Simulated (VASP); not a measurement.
Crystal: NiP.

```
Ni P
1.0
     0.00000    2.51726    2.51726
     2.51726    0.00000    2.51726
     2.51726    2.51726    0.00000
Ni P
1 1
Direct
  0.00000 0.00000 0.00000
  0.25000 0.25000 0.25000
```

The cell was built by a generator and needn't be a form met in nature.

- Program: VASP 6.6.1
- Task: relaxation of cell and atoms
- Functional: RPBE
- Potentials or basis: VASP PAW PBE potentials, release 64 (Ni, P)
- Cutoff: 600 eV
- k mesh: 9 × 9 × 9
- Occupations: gaussian, width 0.05 eV
- Spin: collinear spin, ferromagnetic start
- Starting moments: [1.0, 0.0] μB

At the start: pressure 3.1 GPa; volume 15.95 Å³/atom.

Q: Where does the relaxation end?

A: Over 3 steps the energy falls by 4.2 meV/atom and the volume is 16.39 Å³/atom (+2.8 %); space group F-43m (No. 216, to 0.05 Å); moment 0.00 μB per cell.

Step by step:
| step | energy change (eV) | largest force (eV/Å) | pressure (GPa) | volume (Å³) |
| --- | --- | --- | --- | --- |
| 1 | 0.0000 | 0.0000 | 3.11 | 31.90 |
| 2 | -0.0052 | 0.0000 | -1.74 | 33.35 |
| 3 | -0.0084 | 0.0000 | -0.01 | 32.79 |

Final structure:
```xyz
2
Lattice="0.0000 2.5404 2.5404 2.5404 0.0000 2.5404 2.5404 2.5404 0.0000" Properties=species:S:1:pos:R:3 pbc="T T T"
Ni    0.0000    0.0000    0.0000
P     1.2702    1.2702    1.2702
```

Caveat: the PAW data sets were made with another functional, which shifts forces and pressure a little.

The RPBE cell relaxation behind this (2 atoms in its input) took 74 s on one MPI rank of Intel Xeon Platinum 8488C (Sapphire Rapids). The command was `mpirun -np 1 vasp_std > vasp.out`. The host was shared with other jobs, which can slow a run.
